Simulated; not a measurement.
Computed with DFT PBE, scalar-relativistic, plane waves, PAW. Settings: cutoff 420 eV, Γ-centred meshes spaced at most about 0.3 Å⁻¹, and about 0.25 Å⁻¹ or finer for metals (2π included), Gaussian smearing. No spin polarisation.

All energies are static (0 K, no zero-point motion).

Two relaxed structures of Ti₅SiMo:

A.

```yaml
crystal:
  lattice:
    - [4.22522, 0.00000, 0.00000]
    - [0.00000, 4.22522, 0.00000]
    - [0.00000, 0.00000, 6.63720]
  atoms:
    - { symbol: Ti, position: [0.00000, 0.50000, 0.26678] }
    - { symbol: Ti, position: [0.00000, 0.50000, 0.73322] }
    - { symbol: Ti, position: [0.50000, 0.00000, 0.26678] }
    - { symbol: Ti, position: [0.50000, 0.00000, 0.73322] }
    - { symbol: Ti, position: [0.00000, 0.00000, 0.00000] }
    - { symbol: Si, position: [0.50000, 0.50000, 0.00000] }
    - { symbol: Mo, position: [0.00000, 0.00000, 0.50000] }
```

B.

```yaml
crystal:
  lattice:
    - [4.45332, 0.00000, 0.00000]
    - [0.00000, 4.45332, 0.00000]
    - [0.00000, 0.00000, 6.10874]
  atoms:
    - { symbol: Ti, position: [0.00000, 0.50000, 0.25792] }
    - { symbol: Ti, position: [0.00000, 0.50000, 0.74208] }
    - { symbol: Ti, position: [0.50000, 0.00000, 0.25792] }
    - { symbol: Ti, position: [0.50000, 0.00000, 0.74208] }
    - { symbol: Ti, position: [0.00000, 0.00000, 0.00000] }
    - { symbol: Si, position: [0.00000, 0.00000, 0.50000] }
    - { symbol: Mo, position: [0.50000, 0.50000, 0.00000] }
```

Question: Which placement of the atoms is lower in energy, and by how much?

Answer: B is lower, by 24 meV/atom. The two share one framework of sites and differ in which element sits where. A has space group P4/mmm (No. 123), 16.9 Å³/atom and no gap on its mesh; B has space group P4/mmm (No. 123), 17.3 Å³/atom and no gap. Counting Mo or Ti atoms around Si (for each partner element, those within 1.25 times its shortest distance or 1.15 times the sum of covalent radii, where it is the nearest in units of that sum or under 1.3; a plus sign parts groups by distance over the sum of covalent radii), A has Si 12 and B has Si 8+2. Both come from invented guesses.

For metals, differences of a few meV/atom aren't resolved. Cells relaxed within their symmetry can be saddle points.
